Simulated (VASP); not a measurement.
Wanted: the native input for a VASP 6.6.1 run.

```
Task                   : work function
Functional             : PBE
Potentials or basis    : VASP PAW PBE potentials, release 64 (Si)
Cutoff                 : 520 eV
k mesh                 : 4 × 7 × 1
Occupations            : gaussian, width 0.03 eV
Spin                   : no spin polarisation
Dipole correction      : yes
Further INCAR settings : ALGO = Normal; EDIFF = 1e-06
```

The structure of Si lies in POSCAR:

```
Si
1.0
    7.7337965900      0.0000000000      0.0000000000
    0.0000000000      3.8668983000      0.0000000000
    0.0000000000      0.0000000000     24.1700850000
Si
16
Direct
   -0.0930978700      0.0000000000      0.3144382800
    0.5930978700      1.0000000000      0.2896142100
    0.5000000000      0.5000000000      0.3585901700
    0.0000000000      0.5000000000      0.3585901700
    0.2500000000      0.5000000000      0.4151541000
    0.7500000000      0.5000000000      0.4151541000
    0.7500000000      1.0000000000      0.4717180300
    0.2500000000      0.0000000000      0.4717180300
    0.5000000000      0.0000000000      0.5282819700
    0.0000000000      0.0000000000      0.5282819700
    0.0000000000      0.5000000000      0.5848459000
    0.5000000000      0.5000000000      0.5848459000
    0.7500000000      0.5000000000      0.6414098300
    0.2500000000      0.5000000000      0.6414098300
    0.1569021300      0.0000000000      0.6855617200
    0.8430978700      0.0000000000      0.7103857900
```

The cell was built by a generator and needn't be a form met in nature.

The input as run:

INCAR

```
SYSTEM = Si
PREC = Accurate
ENCUT = 520
EDIFF = 1E-6
ISMEAR = 0
SIGMA = 0.03
LREAL = .False.
LASPH = .True.
NELM = 80
ALGO = Normal
ISIF = 2
LWAVE = .False.
LCHARG = .True.
LDIPOL = .True.
IDIPOL = 3
DIPOL = 0.5 0.5 0.500
GGA = PE
LVHAR = .True.
LVACPOTAV = .True.
KPAR = 4
```

KPOINTS

```
regular mesh
0
Gamma
  4 7 1
  0 0 0
```

Potentials or basis: VASP PAW PBE potentials, release 64 (Si).

Run with:

```bash
$ cat potpaw_PBE.64/Si/POTCAR > POTCAR
$ mpirun -np 4 vasp_std > vasp.out
```

Results of the run:

```yaml
Largest_force: 1.526 eV/Å
Band_gap_on_the_k_mesh: none (metal or under the smearing width)
Work_function_of_the_upper_face: 4.97 eV
Work_function_of_the_lower_face: 4.98 eV
```

Wall time 4.8 min on 4 MPI ranks on Intel(R) Xeon(R) Platinum 8259CL CPU @ 2.50GHz (Skylake/Cascade Lake), with other jobs on the host, peak memory 0.76 GiB a rank.
